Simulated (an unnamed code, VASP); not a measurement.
## SrTe: VASP beside the unnamed code

Contents of POSCAR:

```
SrTe
1.0
    0.0000000000      3.7248317955      3.7248317955
    3.7248317955      0.0000000000      3.7248317955
    3.7248317955      3.7248317955      0.0000000000
Sr Te
1 1
Direct
    0.0000000000      0.0000000000      0.0000000000
    0.2500000000      0.2500000000      0.2500000000
```

INCAR.step1

```
ALGO = Normal
EDIFF = 1E-4
ENCUT = 520
GGA = PE
ISMEAR = 0
LASPH = True
LCHARG = False
LREAL = False
LWAVE = True
NBANDS = 15
NELM = 100
PREC = Accurate
SIGMA = 0.01
```

INCAR.step2

```
ALGO = Normal
EDIFF = 1E-7
ENCUT = 520
ISIF = 2
ISMEAR = 0
ISTART = 1
LASPH = True
LCHARG = False
LMIXTAU = True
LREAL = False
LWAVE = False
METAGGA = R2SCAN
NBANDS = 15
NELM = 100
PREC = Accurate
SIGMA = 0.01
```

File KPOINTS:

```
k-points
0
Gamma
  4 4 4
```

Input for the unnamed code:

```yaml
crystal:
  lattice:
    - [0.0, 3.7248317955, 3.7248317955]
    - [3.7248317955, 0.0, 3.7248317955]
    - [3.7248317955, 3.7248317955, 0.0]
  atoms:
    - { symbol: Sr, position: [0.0, 0.0, 0.0] }
    - { symbol: Te, position: [0.25, 0.25, 0.25] }
kpoints:
  mp_grid: { grid: [4, 4, 4] }
hamiltonian:
  xc: r2scan
  pseudopotentials: { kind: paw, source: dft }
scf:
  occupations: { method: fixed }
  n_extra_bands: 4
output:
  forces: true
  stress: true
  eigenvalues: true
```

Alike in both runs: task single point; functional r2SCAN; k mesh 4 × 4 × 4; no spin polarisation.

|  | VASP | unnamed code |
| --- | --- | --- |
| version | VASP 6.6.1 | unnamed code |
| potentials or method | VASP PAW PBE potentials, release 64 (Sr_sv, Te) | plane waves |
| plane-wave cutoff (eV) | 520 | 640 |
| occupations | gaussian, width 0.01 eV | fixed |
| valence electrons in the cell | 16 | 26 |

|  | VASP | unnamed code | unnamed code less VASP |
| --- | --- | --- | --- |
| gap on the k mesh at the Fermi level (eV) | 3.23 | 3.23 | -0.003 |
| pressure (GPa) | 0.0 | 0.0 | -0.06 |

The two sets of potentials don't hold the same shells in valence.

Caveats: the PAW data sets were made with another functional, which shifts forces and pressure a little (VASP); spin-orbit coupling is left out, which moves the levels of the heavy elements. A k mesh can miss the band edges. r2SCAN opens gaps a little over a GGA but as a rule still falls short of measured ones.

Cost of the runs:

|  | VASP | unnamed code |
| --- | --- | --- |
| wall time | not given | 1.5 s |
| run on | 1 core | 4 threads |
| processor | Intel Xeon Platinum 8488C (Sapphire Rapids) | Arm Neoverse V2 |
| launch command | `mpirun -np 1 vasp_std > vasp.out` | `dft run input.yaml --threads 4 --pin off --max-ram 3686MiB --backend cpu --events-out ev --progress --plain --runs-dir out` |

Each time is that of a single run on a host shared with other jobs, which can slow it. A run may also have computed things that aren't shown. The unnamed code was a development build.
